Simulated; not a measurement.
An input:

```yaml
crystal:
  lattice:
    - [2.8432511215, 0.0, 0.0]
    - [-1.4216255607, 2.4623277006, 0.0]
    - [0.0, 0.0, 4.580717023]
  atoms:
    - { symbol: Rh, position: [0.3333333333, 0.6666666667, 0.25] }
    - { symbol: Rh, position: [0.6666666667, 0.3333333333, 0.75] }
hamiltonian:
  xc: revpbe
  pseudopotentials:
    kind: paw
    paw:
      Rh: "pseudopotentials/Rh.paw"
basis:
  ecutwfc: 420
  fft_grid_basis: typed
kpoints:
  mp_grid: { grid: [15, 15, 8], shift: [0, 0, 0] }
magnetization:
  spin_polarized: false
scf:
  occupations: { method: fermi_dirac, width: 0.1 }
  lower_state_search: "off"
output:
  stress: true
```

and its output:

```
Engine: dft, aarch64-unknown-linux-gnu
Pseudopotentials: kind: paw
Pseudopotential: Rh, paw, valence charge 17, recommended cutoff 420 eV (normal) 
Functional definition: revPBE
  parameter kappa = 1.245
  parameter beta = 0.06672455060314922
  exchange = pbe_x(kappa = kappa, mu = beta*pi^2/3)
  correlation = pbe_c(beta = beta)
Crystal: 2 atoms, lattice volume = 32.070 Å³
Basis set: ecut = 420 eV, 615 PW (Γ)
Bands: 21, of which v1, the nominal top of the filled ones, is band 17 counted from 1 (16 counted from 0)
Symmetry: 24 space group operations
Space group: P63/mmc (ITA 194), of the structure as read, at distance tolerance 3.2e-5 Å
k-points: 135 of 1800
Non-local potential: Rh, projectors of the file, l = 0: 3, l = 1: 2, l = 2: 2, l = 3: 1
PAW form: soft (Blöchl's): semilocal exchange-correlation on the pseudo side does not see the compensation charge
PAW frozen core: Rh, regenerated for the run's functional, and the local potential with it (the file was generated under x = pbe(κ = 0.804, μ = 0.2195149727645171), c = pbe(β = 0.06672455060314922))
PAW one-centre angular grid: Rh, 590 points (default); XC on 64 Gauss nodes
Initial density: superposition of atomic densities (neutral atoms: chi_scale 0, normalization atom), corrected by the library's trained network
Initial wavefunctions: pseudopotential atomic-orbital guess
Functional: x = revpbe(κ = 1.245, μ = 0.2195149727645171), c = pbe(β = 0.06672455060314922)
SCF iter   1: F=—  HF=-12816.169499 eV  |F-HF|=—  |Δ(HF+E_count)|=         —  Δρ=6.78e-3  dr2=4.09e-3  ethr=1.77e-3  ⟨swp⟩=4.7  Hψ=10859  notcnv=0
SCF iter   2: F=—  HF=-12816.170269 eV  |F-HF|=—  |Δ(HF+E_count)|=   7.70e-4  Δρ=3.54e-3  dr2=9.28e-4  ethr=1.20e-5  ⟨swp⟩=2.0  Hψ=5097  notcnv=0
SCF iter   3: F=—  HF=-12816.170721 eV  |F-HF|=—  |Δ(HF+E_count)|=   4.52e-4  Δρ=6.16e-4  dr2=3.62e-5  ethr=2.73e-6  ⟨swp⟩=2.1  Hψ=3920  notcnv=0
SCF iter   4: F=—  HF=-12816.170767 eV  |F-HF|=—  |Δ(HF+E_count)|=   4.64e-5  Δρ=9.47e-5  dr2=1.06e-6  ethr=1.07e-7  ⟨swp⟩=2.0  Hψ=3929  notcnv=0
iter 5 did not close the SCF: its close was put off for the readings that it lacked (scf_convergence_deferred on its scf_iter line)
SCF iter   5: F=-12816.170768 eV  HF=-12816.170768 eV  |F-HF|=9.06e-9  |Δ(HF+E_count)|=   6.46e-7  Δρ=1.91e-5  dr2=8.06e-8  ethr=3.12e-9  ⟨swp⟩=2.2  Hψ=4301  notcnv=0
SCF iter   6: F=-12816.170768 eV  HF=-12816.170768 eV  |F-HF|=1.45e-9  |Δ(HF+E_count)|=   1.62e-8  Δρ=6.46e-6  dr2=5.80e-9  ethr=2.37e-10  ⟨swp⟩=2.3  Hψ=9855  notcnv=0
SCF 1 converged in 6 iterations: F = -12816.170768 eV  dr2 = 5.80e-9
SCF converged after 6 iterations
Free energy (F): -12816.170768 eV
Harris-Foulkes:  -12816.170768 eV  (|F-HF|=1.45e-9)
Internal energy: -12816.028613 eV  (E = F + TS)
E sigma→0 (E₀):  -12816.099691 eV
Entropy (-TS):   -0.142155 eV (-71.077 meV/atom)
Fermi energy:    18.431242 eV
--- Per-component energies (eV) ---
  E_band       = -288.528535
  E_kinetic    = 1138.736841
  E_local      = -3502.370244  (includes V_loc(G=0)·N_el)
  E_nonlocal   = 709.048618
  E_hartree    = 1229.885991
  E_xc         = -440.623405
  E_vxc        = -552.199638  (∫ρ·V_xc dr)
  E_paw        = -7184.380548  (= ΣΔE_a)
  E_vpaw       = -541.519062  (= ΣTr[D̂ρ^β])
  E_aug_tail   = 0.001863  (compensation charges beyond the density's cutoff)
  E_ewald      = -4766.178004
  E_core_change = -0.149725  (= ΣΔE_core)
  E_smearing   = -0.142155  (= −TS)
  E_closure    = -0.000000  (closes the sum)
  Σ components = -12816.170768   (vs F -12816.170768, Δ=0.00e0)
--- Stress (GPa, compression-positive) ---
      -19.708939       0.000000       0.000000
        0.000000     -19.708939       0.000000
        0.000000       0.000000     -20.557680
  P = ⅓ Tr σ = -19.9919 GPa (-199.919 kbar)
```

The revPBE equation of state behind this (2 atoms in its input) took 2.8 s (wall time) on 2 threads (processor not recorded). The program was a development build.
